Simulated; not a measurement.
**ThCo5 (CaCu5 type): a short molecular-dynamics run**

A trajectory of ThCo5 (CaCu5 type) (12 atoms, started on the relaxed sites): 20 steps of 3 fs under a Nosé-Hoover thermostat at 900 K.

Method: DFT PBE, scalar-relativistic, plane waves, PAW.

6 further runs of the same task are left out: 6 set aside as unsound or not needed.

### Step 1. Starting point

The cell holds 12 atoms (Co10Th2): a = 4.946 Å, b = 4.946 Å, c = 8.021 Å, α = 90.00°, β = 90.00°, γ = 120.00°.

Structure file:

```xyz
12
Lattice="4.9463 0.0000 0.0000 -2.4732 4.2837 0.0000 0.0000 0.0000 8.0213" Properties=species:S:1:pos:R:3 pbc="T T T"
Th    0.0000    0.0000    0.0000
Co    0.0000    2.8558    0.0000
Co    2.4732    1.4279    0.0000
Co    2.4732    0.0000    2.0053
Co    1.2366    2.1418    2.0053
Co   -1.2366    2.1418    2.0053
Th    0.0000    0.0000    4.0106
Co    0.0000    2.8558    4.0106
Co    2.4732    1.4279    4.0106
Co    2.4732    0.0000    6.0159
Co    1.2366    2.1418    6.0159
Co   -1.2366    2.1418    6.0159
```

The cell is a 1×1×2 repeat of the one that an earlier session relaxed at this level (14.163 Å³/atom, 0.00 GPa).

### Step 2. Molecular dynamics

The input, input.yaml:

```yaml
crystal:
  lattice:
    - [4.9463438011, 0.0, 0.0]
    - [-2.4731719005, 4.2836593876, 0.0]
    - [0.0, 0.0, 8.0212660472]
  atoms:
    - { symbol: Th, position: [0.0, 0.0, 0.0] }
    - { symbol: Co, position: [0.3333333333, 0.6666666667, 0.0], spin: 1.42 }
    - { symbol: Co, position: [0.6666666667, 0.3333333333, 0.0], spin: 1.42 }
    - { symbol: Co, position: [0.5, 0.0, 0.25], spin: 1.58 }
    - { symbol: Co, position: [0.5, 0.5, 0.25], spin: 1.58 }
    - { symbol: Co, position: [0.0, 0.5, 0.25], spin: 1.58 }
    - { symbol: Th, position: [0.0, 0.0, 0.5] }
    - { symbol: Co, position: [0.3333333333, 0.6666666667, 0.5], spin: 1.42 }
    - { symbol: Co, position: [0.6666666667, 0.3333333333, 0.5], spin: 1.42 }
    - { symbol: Co, position: [0.5, 0.0, 0.75], spin: 1.58 }
    - { symbol: Co, position: [0.5, 0.5, 0.75], spin: 1.58 }
    - { symbol: Co, position: [0.0, 0.5, 0.75], spin: 1.58 }
basis:
  ecutwfc: 420
  ecutrho_ratio: 4
kpoints:
  mp_grid: { grid: [3, 3, 2] }
hamiltonian:
  xc: pbe
scf:
  occupations: { method: gaussian, width: 0.05 }
  lower_state_search: "off"
output:
  forces: true
  stress: true
  eigenvalues: true
  populations: true
magnetization:
  spin_polarized: true
md:
  timestep: 3.0
  n_steps: 20
  ensemble: nvt_nose_hoover
  temperature: 900
  initial_velocities: maxwell_boltzmann
  seed: 263606
```

The run is started by

```console
> dft run input.yaml --threads 8 --pin off --max-ram 12288MiB --backend cpu --events-out ev --progress --plain --runs-dir out
```

Output, shortened:

```text
Warning: md: disabling space-group detection — thermal motion breaks the input geometry's symmetry, so no spatial operation reduces the k-mesh or symmetrises the density; time reversal is kept, so that k and −k are solved as one point where they differ and the mesh holds both, and exact [...]
Warning: output.stress: scf.convergence.dr2_threshold = 1e-7 eV (the SCF's general default) is looser than the 1.2e-9 eV advised for a printed stress (1e-10 eV for each atom of the cell: 12). What an SCF threshold leaves in a stress goes as its square root, and in the free energy as the [...]
Warning: RAYON_NUM_THREADS=8 ignored (pool sized by the plan → 8); use --threads N
Th: projections on atomic orbitals take those of the free atom [Xe 4f14 5d10] 5f0 6s2 6p6 6d2 7s2, of charge +0.00 (hamiltonian.pseudopotentials.projection_atoms); the dataset's partial waves leave at most 9.8e-5 of an orbital's norm unspanned inside its sphere
[...]
Pseudopotentials: kind: paw
Pseudopotential: Th, paw, valence charge 12, recommended cutoff 420 eV (normal), Th.paw
Pseudopotential: Co, paw, valence charge 17, recommended cutoff 420 eV (normal), Co.paw
Functional definition: PBE
[...]
Crystal: 12 atoms, lattice volume = 169.958 Å³
Basis set: ecut = 420 eV, 3357 PW (Γ), exchange–correlation on 72×72×108 points (8 copies of the dense FFT grid, shifted against one another)
Bands: 126, of which v1, the nominal top of the filled ones, is band 97 counted from 1 (96 counted from 0)
Symmetry: 1 space group operations
k-points: 10 of 18 (time reversal used)
[...]
Starting moments: Σ|m| = 15.16 μB on 10 of 12 sites
[...]
SCF iter   1: F=—  HF=-77731.678225 eV  |F-HF|=—  |Δ(HF+E_count)|=         —  Δρ=7.34e-2 (↑4.73e-2 ↓7.34e-2)  dr2=1.68e1  dr2_m=9.82e-1  M=11.894 μB ∫|m|=13.481 μB  β_m=0.30  ethr=3.10e-3  ⟨swp⟩=4.3  Hψ=7197  notcnv=0  defer=7
[...]
spin=Collinear: Kerker preconditioning applied to the charge; magnetization (m = ρ↑ − ρ↓) channel mixes plain (no charge-response kernel on spin).
[...]
spin-set hold released at iteration 16 (site moments' squared step at or under half its running peak, from the soft ceiling on): the magnetisation degrees of freedom join the quasi-Newton model from the next iteration; the mixer history was flushed
[...]
SCF iter  29: F=-77730.559251 eV  HF=-77730.559251 eV  |F-HF|=1.45e-8  |Δ(HF+E_count)|=   1.23e-8  Δρ=2.84e-6 (↑2.51e-6 ↓2.84e-6)  dr2=2.21e-8  dr2_m=4.11e-9  M=11.446 μB ∫|m|=14.999 μB  ethr=5.15e-11  ⟨swp⟩=8.0  Hψ=9567  notcnv=0
[...]
md step     0: t =     0.00 fs  T =   900.0 K  F+E_penalty+E_count = -77730.55925094 eV  E_kin = 1.279674 eV  conserved = -77729.27957695 eV  P_inst = 0.2422 GPa  (29 SCF iters)
[...]
Starting moments: Σ|m| = 15.16 μB on 10 of 12 sites; this step starts from the density that it was given
[...]
```

### Step 3. The output, continued: molecular dynamics, nvt_nose_hoover, 900 K

The log, continued, shortened:

```text
SCF iter   1: F=—  HF=-77730.549708 eV  |F-HF|=—  |Δ(HF+E_count)|=         —  Δρ=3.42e-3 (↑1.34e-3 ↓3.42e-3)  dr2=2.48e-2  dr2_m=5.76e-3  M=11.446 μB ∫|m|=14.999 μB  β_m=0.30  ethr=1.31e-5  ⟨swp⟩=2.1  Hψ=9023  notcnv=0
[...]
spin=Collinear: Kerker preconditioning applied to the charge; magnetization (m = ρ↑ − ρ↓) channel mixes plain (no charge-response kernel on spin).
[...]
md step     1: t =     3.00 fs  T =   892.1 K  F+E_penalty+E_count = -77730.54796712 eV  E_kin = 1.268458 eV  conserved = -77729.27951120 eV  P_inst = 0.2773 GPa  (20 SCF iters)
[...]
md step     5: t =    15.00 fs  T =   724.3 K  F+E_penalty+E_count = -77730.30778278 eV  E_kin = 1.029869 eV  conserved = -77729.27880058 eV  P_inst = 1.0152 GPa  (19 SCF iters)
[...]
md step     9: t =    27.00 fs  T =   448.9 K  F+E_penalty+E_count = -77729.90971796 eV  E_kin = 0.638256 eV  conserved = -77729.27768575 eV  P_inst = 2.1336 GPa  (19 SCF iters)
[...]
md step    13: t =    39.00 fs  T =   250.0 K  F+E_penalty+E_count = -77729.61645603 eV  E_kin = 0.355425 eV  conserved = -77729.27709974 eV  P_inst = 2.8689 GPa  (17 SCF iters)
[...]
md step    17: t =    51.00 fs  T =   230.8 K  F+E_penalty+E_count = -77729.57565363 eV  E_kin = 0.328122 eV  conserved = -77729.27741772 eV  P_inst = 2.8746 GPa  (20 SCF iters)
md step    18: t =    54.00 fs  T =   252.2 K  F+E_penalty+E_count = -77729.60128893 eV  E_kin = 0.358574 eV  conserved = -77729.27759230 eV  P_inst = 2.7868 GPa  (20 SCF iters)
md step    19: t =    57.00 fs  T =   281.1 K  F+E_penalty+E_count = -77729.63657690 eV  E_kin = 0.399741 eV  conserved = -77729.27777725 eV  P_inst = 2.6795 GPa  (20 SCF iters)
[...]
SCF iter   1: F=—  HF=-77729.679472 eV  |F-HF|=—  |Δ(HF+E_count)|=         —  Δρ=2.34e-3 (↑8.64e-4 ↓2.34e-3)  dr2=1.54e-2  dr2_m=2.46e-3  M=11.445 μB ∫|m|=14.763 μB  β_m=0.30  ethr=8.16e-6  ⟨swp⟩=2.1  Hψ=8463  notcnv=0
```

### Step 4. The output, continued: molecular dynamics, nvt_nose_hoover, 900 K

The log, continued, shortened:

```text
[...]
spin=Collinear: Kerker preconditioning applied to the charge; magnetization (m = ρ↑ − ρ↓) channel mixes plain (no charge-response kernel on spin).
SCF iter   2: F=—  HF=-77729.679903 eV  |F-HF|=—  |Δ(HF+E_count)|=   4.31e-4  Δρ=3.41e-3 (↑1.28e-3 ↓3.41e-3)  dr2=3.19e-2  dr2_m=2.53e-3  M=11.445 μB ∫|m|=14.764 μB  β_m=0.21  ethr=7.94e-6  ⟨swp⟩=1.0  Hψ=2520  notcnv=0
[...]
SCF iter  19: F=-77729.678540 eV  HF=-77729.678540 eV  |F-HF|=4.94e-8  |Δ(HF+E_count)|=   7.04e-9  Δρ=5.82e-6 (↑1.74e-6 ↓5.82e-6)  dr2=6.98e-8  dr2_m=9.64e-9  M=11.445 μB ∫|m|=14.762 μB  ethr=5.15e-11  ⟨swp⟩=2.0  Hψ=6824  notcnv=0
[...]
md step    20: t =    60.00 fs  T =   315.7 K  F+E_penalty+E_count = -77729.67854018 eV  E_kin = 0.448901 eV  conserved = -77729.27796005 eV  P_inst = 2.5623 GPa  (19 SCF iters)
SCF converged after 19 iterations
Magnetization: 11.4447 μB (102.7223 up, 91.2777 down)
[...]
--- Stress (GPa, compression-positive) ---
        2.835917      -0.356640      -0.403141
       -0.356642       1.503985      -0.597227
       -0.403138      -0.597222       2.423739
  P = ⅓ Tr σ = 2.2545 GPa (22.545 kbar)
--- Band table (eV; the first three rows and the last of 20) ---
[...]
--- MD trajectory: 20 steps, t = 0.0 → 60.0 fs ---
  final state: T = 315.7 K   F+E_penalty+E_count = -77729.67854018 eV   E_kin = 0.448901 eV
  conserved energy: peak-to-peak 2.478e-3 eV (2.065e-4 eV/atom) over 60.0 fs
--- Löwdin populations: 12 sites ---
  site symbol       q [e]    m [muB]
     0     Th     12.6364    -0.6341
     1     Co     16.6744     1.1851
     2     Co     16.6712     1.2429
     3     Co     16.7208     1.3272
     4     Co     16.7145     1.3898
     5     Co     16.7218     1.3065
     6     Th     12.6053    -0.6422
     7     Co     16.6647     1.2221
     8     Co     16.6629     1.2815
     9     Co     16.7197     1.3914
    10     Co     16.7135     1.4255
    11     Co     16.7245     1.3512
  spilling = 0.009125 (of n_electrons = 194.000000)
```

It took 5.3 min on 8 threads of Arm Neoverse V1, shared host; peak memory 1.3 GiB.

### Step 5. What the atoms did

The trajectory, every 2 steps (energies from step 0); msd is the mean square displacement from the start, the centre of mass held:

```csv
time (fs),T (K),potential energy change (meV/atom),conserved energy change (meV/atom),pressure (GPa),msd Co (Å²),msd Th (Å²)
0.0,900,0.0,0.00,0.2,0.000,0.000
6.0,869,3.7,0.02,0.4,0.001,0.000
12.0,783,13.9,0.05,0.8,0.005,0.001
18.0,658,28.9,0.09,1.3,0.011,0.001
24.0,517,45.8,0.14,1.9,0.019,0.002
30.0,386,61.8,0.18,2.4,0.026,0.003
36.0,284,74.2,0.20,2.8,0.033,0.004
42.0,227,81.5,0.21,2.9,0.039,0.005
48.0,219,83.1,0.19,2.9,0.043,0.007
54.0,252,79.8,0.17,2.8,0.046,0.008
60.0,316,73.4,0.13,2.6,0.047,0.010
```

time (fs), T (K) and a bar:
```
      0.0        900 ##############################
      3.0        892 ##############################
      6.0        869 #############################
      9.0        832 ###########################
     12.0        783 #########################
     15.0        724 ######################
     18.0        658 ###################
     21.0        588 ################
     24.0        517 #############
     27.0        449 ##########
     30.0        386 #######
     33.0        330 #####
     36.0        284 ###
     39.0        250 #
     42.0        227 
     45.0        217 
     48.0        219 
     51.0        231 #
     54.0        252 ##
     57.0        281 ###
     60.0        316 ####
```

### Step 6. Frames from the trajectory

Positions (Å) and forces (eV/Å):

```xyz
12
Lattice="4.946 0.000 0.000 -2.473 4.284 0.000 0.000 0.000 8.021" Properties=species:S:1:pos:R:3:forces:R:3 pbc="T T T" time_fs=6.0 T=869 dE=0.0443
Th   -0.001   -0.007    0.009   -0.065    0.141    0.016
Co   -0.026    2.887   -0.030    0.074   -0.030    0.178
Co    2.449    1.433   -0.001    0.117   -0.113    0.052
Co    2.475   -0.019    2.025    0.059    0.099   -0.199
Co    1.259    2.139    2.010   -0.132    0.018   -0.070
Co   -1.228    2.151    1.953   -0.036   -0.121    0.355
Th    0.009   -0.005    4.014   -0.086    0.057    0.046
Co   -0.028    2.850    3.997    0.096   -0.012    0.103
Co    2.470    1.414    3.996    0.070    0.035    0.088
Co    2.493    0.013    6.036   -0.045    0.044   -0.279
Co    1.239    2.139    6.062   -0.038    0.063   -0.475
Co   -1.241    2.176    5.986   -0.014   -0.181    0.186
12
Lattice="4.946 0.000 0.000 -2.473 4.284 0.000 0.000 0.000 8.021" Properties=species:S:1:pos:R:3:forces:R:3 pbc="T T T" time_fs=15.0 T=724 dE=0.2515
Th   -0.004   -0.017    0.024   -0.185    0.357    0.029
Co   -0.065    2.934   -0.072    0.190   -0.110    0.457
Co    2.413    1.439   -0.001    0.247   -0.277    0.186
Co    2.478   -0.047    2.052    0.164    0.238   -0.485
Co    1.290    2.135    2.017   -0.296    0.038   -0.132
Co   -1.214    2.163    1.879   -0.075   -0.280    0.831
Th    0.022   -0.012    4.018   -0.217    0.145    0.093
Co   -0.068    2.840    3.979    0.227   -0.028    0.194
Co    2.466    1.393    3.976    0.145    0.094    0.191
Co    2.523    0.032    6.062   -0.093    0.106   -0.707
Co    1.243    2.136    6.125   -0.071    0.156   -1.101
Co   -1.247    2.226    5.944   -0.036   -0.436    0.444
12
Lattice="4.946 0.000 0.000 -2.473 4.284 0.000 0.000 0.000 8.021" Properties=species:S:1:pos:R:3:forces:R:3 pbc="T T T" time_fs=24.0 T=517 dE=0.5500
Th   -0.006   -0.026    0.038   -0.325    0.562    0.015
Co   -0.101    2.979   -0.108    0.326   -0.194    0.705
Co    2.381    1.441    0.000    0.391   -0.436    0.339
Co    2.483   -0.071    2.073    0.240    0.363   -0.745
Co    1.317    2.131    2.022   -0.442    0.028   -0.159
Co   -1.202    2.171    1.816   -0.100   -0.403    1.190
Th    0.035   -0.019    4.023   -0.368    0.216    0.101
Co   -0.106    2.830    3.963    0.376   -0.039    0.227
Co    2.463    1.373    3.958    0.226    0.160    0.285
Co    2.552    0.053    6.079   -0.136    0.144   -1.075
Co    1.246    2.135    6.174   -0.129    0.223   -1.563
Co   -1.254    2.269    5.908   -0.060   -0.624    0.679
12
Lattice="4.946 0.000 0.000 -2.473 4.284 0.000 0.000 0.000 8.021" Properties=species:S:1:pos:R:3:forces:R:3 pbc="T T T" time_fs=30.0 T=386 dE=0.7418
Th   -0.009   -0.031    0.048   -0.418    0.678   -0.015
Co   -0.122    3.008   -0.127    0.415   -0.252    0.807
Co    2.362    1.439    0.004    0.482   -0.518    0.384
Co    2.488   -0.085    2.081    0.272    0.439   -0.858
Co    1.332    2.129    2.024   -0.532    0.020   -0.156
Co   -1.195    2.174    1.782   -0.114   -0.466    1.360
Th    0.043   -0.023    4.027   -0.464    0.262    0.092
Co   -0.128    2.823    3.954    0.482   -0.054    0.212
Co    2.463    1.361    3.949    0.287    0.199    0.328
Co    2.570    0.068    6.082   -0.168    0.140   -1.240
Co    1.247    2.136    6.195   -0.164    0.263   -1.732
Co   -1.259    2.294    5.889   -0.077   -0.711    0.818
12
Lattice="4.946 0.000 0.000 -2.473 4.284 0.000 0.000 0.000 8.021" Properties=species:S:1:pos:R:3:forces:R:3 pbc="T T T" time_fs=36.0 T=284 dE=0.8910
Th   -0.012   -0.035    0.057   -0.502    0.770   -0.062
Co   -0.142    3.035   -0.141    0.514   -0.328    0.845
Co    2.346    1.435    0.010    0.547   -0.557    0.355
Co    2.495   -0.096    2.085    0.286    0.499   -0.911
Co    1.345    2.127    2.026   -0.614    0.013   -0.139
Co   -1.188    2.174    1.756   -0.122   -0.509    1.470
Th    0.050   -0.026    4.031   -0.544    0.306    0.074
Co   -0.148    2.816    3.946    0.580   -0.063    0.180
Co    2.465    1.350    3.941    0.343    0.232    0.346
Co    2.587    0.084    6.079   -0.214    0.112   -1.311
Co    1.247    2.138    6.206   -0.193    0.300   -1.786
Co   -1.265    2.315    5.874   -0.081   -0.775    0.939
12
Lattice="4.946 0.000 0.000 -2.473 4.284 0.000 0.000 0.000 8.021" Properties=species:S:1:pos:R:3:forces:R:3 pbc="T T T" time_fs=45.0 T=217 dE=0.9954
Th   -0.018   -0.039    0.072   -0.589    0.856   -0.154
Co   -0.165    3.073   -0.154    0.667   -0.453    0.760
Co    2.328    1.421    0.023    0.579   -0.534    0.168
Co    2.508   -0.108    2.080    0.262    0.541   -0.867
Co    1.356    2.124    2.026   -0.697    0.003   -0.101
Co   -1.179    2.168    1.733   -0.119   -0.520    1.533
Th    0.059   -0.031    4.036   -0.621    0.357    0.027
Co   -0.171    2.805    3.936    0.685   -0.052    0.127
Co    2.472    1.336    3.932    0.411    0.273    0.315
Co    2.610    0.110    6.059   -0.314    0.015   -1.209
Co    1.245    2.145    6.203   -0.220    0.337   -1.664
Co   -1.274    2.337    5.863   -0.043   -0.823    1.063
12
Lattice="4.946 0.000 0.000 -2.473 4.284 0.000 0.000 0.000 8.021" Properties=species:S:1:pos:R:3:forces:R:3 pbc="T T T" time_fs=54.0 T=252 dE=0.9580
Th   -0.026   -0.041    0.086   -0.601    0.867   -0.258
Co   -0.180    3.106   -0.157    0.782   -0.576    0.535
Co    2.317    1.401    0.037    0.543   -0.412   -0.142
Co    2.525   -0.112    2.064    0.178    0.517   -0.673
Co    1.358    2.121    2.025   -0.711   -0.010   -0.069
Co   -1.172    2.156    1.730   -0.105   -0.457    1.474
Th    0.067   -0.035    4.042   -0.636    0.384   -0.037
Co   -0.185    2.792    3.928    0.728   -0.013    0.099
Co    2.484    1.325    3.928    0.439    0.317    0.202
Co    2.630    0.136    6.022   -0.443   -0.155   -0.863
Co    1.240    2.157    6.179   -0.221    0.344   -1.354
Co   -1.284    2.349    5.865    0.047   -0.806    1.086
12
Lattice="4.946 0.000 0.000 -2.473 4.284 0.000 0.000 0.000 8.021" Properties=species:S:1:pos:R:3:forces:R:3 pbc="T T T" time_fs=60.0 T=316 dE=0.8807
Th   -0.033   -0.040    0.095   -0.560    0.832   -0.328
Co   -0.184    3.123   -0.155    0.815   -0.657    0.352
Co    2.314    1.384    0.047    0.501   -0.282   -0.369
Co    2.538   -0.111    2.047    0.093    0.468   -0.470
Co    1.355    2.119    2.024   -0.676   -0.021   -0.061
Co   -1.168    2.144    1.739   -0.096   -0.376    1.362
Th    0.070   -0.036    4.046   -0.607    0.383   -0.087
Co   -0.190    2.784    3.923    0.718    0.025    0.104
Co    2.496    1.320    3.927    0.428    0.358    0.083
Co    2.640    0.152    5.991   -0.531   -0.302   -0.529
Co    1.235    2.167    6.151   -0.209    0.330   -1.090
Co   -1.290    2.352    5.875    0.125   -0.758    1.034
```

### Step 7. Outcome

| quantity | value |
| --- | --- |
| length | 20 steps of 3 fs |
| temperature, first and last step | 900 and 316 K |
| temperature, second half | mean 272 K, from 217 to 386 K |
| potential energy, second half | +77 meV/atom from the start |
| largest change of the conserved energy | 0.21 meV/atom |
| mean square displacement, second half | Co 0.039, Th 0.006 Å² |

What this shows: Against a set 900 K the second half averages 272 K with a spread of 51 K (in equilibrium 12 atoms would scatter by about 222 K, over a far longer run); 77 meV/atom has gone into potential energy, and a thermostat that acts over some 100 fs has not made it up in 60 fs. The conserved energy strays from its start by at most 0.21 meV/atom, 0.4 % of the mean kinetic energy, so a step of 3 fs is short enough over this time. The farthest move is 0.36 Å, against a mean nearest distance of 2.5 Å at the start: no atom has changed site so far. Averages from a run of 60 fs with 12 atoms are rough. Spin–orbit coupling is left out, though the cell holds Th; in elements this heavy it can shift levels and gaps by tenths of an eV. The k-mesh is coarse, so small energy differences aren't converged.
